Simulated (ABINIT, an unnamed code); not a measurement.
## TePd: 3 runs at one level of theory

```xyz
2
Lattice="3.6311 0.0000 0.0000 0.0000 3.6311 0.0000 0.0000 0.0000 3.6311" Properties=species:S:1:pos:R:3 pbc="T T T"
Pd    0.0000    0.0000    0.0000
Te    1.8155    1.8155    1.8155
```

Measurements of this composition are mostly on another form, of space group No. 194.

Alike in all runs: task single point; functional PBE; k mesh 7 × 7 × 7; occupations fermi-dirac, width 0.05 eV; no spin polarisation; no spin-orbit coupling. Pressure is positive in compression and, in plane waves, holds the error of the finite cutoff, which the unnamed code's Pulay term estimates and takes out.

| program and potentials | plane-wave cutoff (eV) | notes | pressure (GPa) |
| --- | --- | --- | --- |
| ABINIT, JTH PAW PBE v2.0 | 599 | 12 valence electrons an atom on average | -10.28 |
| unnamed code, unnamed-code PAW (earlier soft set) | 420 | 17 valence electrons an atom on average; Pulay term of +0.03 GPa included | -10.48 |
| unnamed code, all-electron LAPW, scalar-relativistic | - | - | -10.49 |

The pressure spans -10.49 (unnamed code, all-electron LAPW, scalar-relativistic) to -10.28 GPa (ABINIT, JTH PAW PBE v2.0), with all-electron results at -10.49. The cell lies far from this level's equilibrium.

Differences between rows come from potentials, basis sets and numerical settings, since the functional is the same but for its coding. Runs on potential files found faulty are left out.

Wall time of the runs with 2 atoms in the input: PBE single point in the unnamed code (2 runs), 0.99 to 8.5 s each. They ran on one thread of various Arm Neoverse and Intel Xeon processors. The hosts were shared, so the times are rough. The unnamed code was a development build.
